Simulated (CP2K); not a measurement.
CuO under changes of volume

One of the cells (9.699 Å³/atom); the others are scaled copies at fixed shape and fractional positions:

```xyz
4
Lattice="3.1795 0.0000 0.0000 -1.5898 2.7536 0.0000 0.0000 0.0000 4.4315" Properties=species:S:1:pos:R:3 pbc="T T T"
Cu    0.0000    0.0000    0.0000
Cu    0.0000    0.0000    2.2157
O     0.0000    1.8357    1.1079
O     1.5898    0.9179    3.3236
```

Measurements of this composition are mostly on another form, of space group No. 15.

* Program: CP2K 2026.2
* Functional: PBE
* Potentials or basis: POTENTIAL_UZH Cu GTH-PBE-q11, O GTH-PBE-q6; TZVP-MOLOPT-PBE-GTH basis
* Density cutoff: 8163 eV
* k mesh: 10 × 10 × 6
* Occupations: fermi-dirac, width 0.05 eV
* Spin: no spin polarisation

```tsv
volume (Å³/atom)	energy over the lowest point (meV/atom)	pressure (GPa)	largest force (eV/Å)
9.117	?	?	?
9.311	45.54	18.3	0.013
9.505	26.41	13.5	0.008
9.699	12.84	9.1	0.000
9.893	4.25	5.3	0.000
10.087	0.12	1.8	0.000
10.281	0.00	-1.4	0.000
```

Task: What does the run at 9.117 Å³/atom give?

Result: Energy over the lowest point 70.33 meV/atom; pressure 23.7 GPa; largest force 0.009 eV/Å.

Worked out: A Birch-Murnaghan fit of order 3 (a polynomial in V^(-2/3)) to the other rows has its minimum at 10.19 Å³/atom with B0 = V·E''(V) = 164 GPa and B' = 4.7 at fixed shape and positions, which overstates the stiffness. It gives 70.88 meV/atom at 9.117 Å³/atom, against the run's 70.33, and -dE/dV = 23.7 GPa, against 23.7.

Energies are extrapolated to zero smearing.

Caveats: the basis of atomic orbitals isn't converged, which shifts pressures, moduli and gaps; the run has no spin polarisation.

Cost: 7 timed runs behind this (PBE single point; inputs of 4 atoms) needed 94 s to 4.1 min of wall time each (median 1.9 min), on 2 MPI ranks of Arm Neoverse V1. Launch command: `OMP_NUM_THREADS=1 mpirun -n 2 cp2k.psmp -i cuo_eos.inp -o cuo_eos.out`. The hosts were shared with other jobs, which can slow a run.
